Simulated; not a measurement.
Method: DFT PBE, scalar-relativistic, plane waves, PAW. Settings: cutoff 420 eV, Γ-centred meshes spaced at most about 0.3 Å⁻¹, and about 0.25 Å⁻¹ or finer for metals (2π included), Gaussian smearing. No spin polarisation.

Each guess is relaxed in cell and atoms at zero pressure, on a coarse mesh first where it starts far from rest and then on a converged one. The steps can't lower the symmetry of the start, but it can rise. Energies are static (0 K, no zero-point motion).

Two unrelaxed guesses for Mg₂SeS₄:

A.

```xyz
7
Lattice="0.0000 4.5816 4.5816 4.5816 0.0000 4.5816 4.5816 4.5816 0.0000" Properties=species:S:1:pos:R:3 pbc="T T T"
Mg    2.2908    2.2908    2.2908
Mg    4.5816    4.5816    4.5816
Se    0.0000    0.0000    0.0000
S     6.1562    6.1562    6.1562
S     7.5886    7.5886    6.1562
S     7.5886    6.1562    7.5886
S     6.1562    7.5886    7.5886
```

B.

```xyz
7
Lattice="2.6185 1.5118 7.9283 -2.6185 1.5118 7.9283 0.0000 -3.0236 7.9283" Properties=species:S:1:pos:R:3 pbc="T T T"
Mg    0.0000    0.0000    1.8992
Mg    0.0000    0.0000   21.8858
Se    0.0000    0.0000    0.0000
S     0.0000    0.0000    8.9467
S     0.0000    0.0000   14.8383
S     0.0000    0.0000    4.9551
S     0.0000    0.0000   18.8299
```

Task: Which guess leads to the lower structure, and by how much?

Result: B ends lower, by 1.24 eV/atom. A: F-43m at 27.5 Å³/atom → F-43m at 24.7 Å³/atom; B: R-3m at 26.9 Å³/atom → R-3m at 25.6 Å³/atom. The shortest distance is 2.31 Å (Mg–S) in the end of A and 2.36 Å (Mg–S) in the end of B. End of A. Conventional cell: a = 8.848 Å. Mg on its first site is surrounded by 12 S at 3.76 Å, 4 Mg at 3.83 Å and 4 Se at 3.83 Å; Se is surrounded by 12 S at 3.62 Å and 4 Mg at 3.83 Å (long against the sum of covalent radii); S has 1 Mg at 2.31 Å, 3 S at 2.49 Å, 3 Se at 3.62 Å, 3 Mg at 3.76 Å and 3 S at 3.77 Å; 1 more site not described. End of B. Conventional cell: a = 3.994 Å, c = 38.924 Å. Mg has 3 S at 2.36 Å and 1 S at 2.63 Å; Se is surrounded by 6 S at 2.65 Å; around S on its first site lie 3 Se at 2.65 Å; 1 more site not described.

Ends held by symmetry can be saddle points. No dispersion correction is applied, so the spacing and binding between layers, chains or molecules are poorly described (R-3m), and this can change margins and order among such cells.
